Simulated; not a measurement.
Theory: DFT PBE, scalar-relativistic, plane waves, PAW. Settings: cutoff 420 eV, Γ-centred meshes spaced at most about 0.3 Å⁻¹, and about 0.25 Å⁻¹ or finer for metals (2π included), Gaussian smearing. No spin polarisation.

Temperature and zero-point effects are left out.

Question: Order these relaxed structures of B4PdRu2 by energy, lowest first, with the energy over the lowest of them.
1.

```
CELL_PARAMETERS angstrom
2.89408 0.00000 0.00000
-1.44704 2.50635 0.00000
0.00000 0.00000 9.60982
ATOMIC_POSITIONS crystal
B 0.33333 0.66667 0.54233
B 0.66667 0.33333 0.61061
B 0.66667 0.33333 0.15319
B 0.33333 0.66667 0.23312
Ru 0.66667 0.33333 0.38334
Ru 0.33333 0.66667 0.01510
Pd 0.00000 0.00000 0.76530
```

2.

```
CELL_PARAMETERS angstrom
-2.47505 2.47505 2.76627
2.47505 -2.47505 2.76627
2.47505 2.47505 -2.76627
ATOMIC_POSITIONS crystal
B 0.32335 0.32335 0.64669
B 0.32335 0.67665 0.00000
B 0.67665 0.67665 0.35331
B 0.67665 0.32335 0.00000
Ru 0.75000 0.25000 0.50000
Ru 0.25000 0.75000 0.50000
Pd 0.00000 0.00000 0.00000
```

3.

```
CELL_PARAMETERS angstrom
-1.54484 1.66300 6.44287
1.54484 -1.66300 6.44287
1.54484 1.66300 -6.44287
ATOMIC_POSITIONS crystal
B 0.56558 0.06558 0.50000
B 0.43025 0.93025 0.50000
B 0.35877 0.35877 0.00000
B 0.64242 0.64242 0.00000
Ru 0.81899 0.81899 0.00000
Ru 0.99678 0.49678 0.50000
Pd 0.18721 0.18721 0.00000
```

4.

```
CELL_PARAMETERS angstrom
-1.50567 1.72575 6.46006
1.50567 -1.72575 6.46006
1.50567 1.72575 -6.46006
ATOMIC_POSITIONS crystal
B 0.42720 0.92720 0.50000
B 0.57280 0.07280 0.50000
B 0.65473 0.65473 0.00000
B 0.34527 0.34527 0.00000
Ru 0.18134 0.18134 0.00000
Ru 0.81866 0.81866 0.00000
Pd 0.00000 0.50000 0.50000
```

Answer: 1 (0 meV/atom), 2 (65 meV/atom), 3 (83 meV/atom), 4 (103 meV/atom). Forms: cell 1 P3m1; cell 2 I4/mmm; cell 3 Imm2; cell 4 Immm. Counting B atoms around Pd and Ru (those within 1.25 times the shortest such distance or 1.15 times the sum of covalent radii; a plus sign parts nearer from farther groups; a slash parts the counts of unlike sites): cell 1 has Ru 4/8, Pd 3+3; cell 2 has Ru 8, Pd 4; cell 3 has Ru 7/12, Pd 7; cell 4 has Ru 7, Pd 12. Cell 1 holds B–B nets (shortest 1.80 Å); cell 2 holds B–B units of three or more atoms (shortest 1.75 Å); cell 3 holds B–B chains (shortest 1.74 Å); cell 4 holds B–B chains (shortest 1.84 Å). All come from invented guesses.

For metals, differences of a few meV/atom aren't resolved. Cells relaxed within their symmetry can be saddle points. Some candidate types were left out of the draw beforehand, so a known form may be missing.
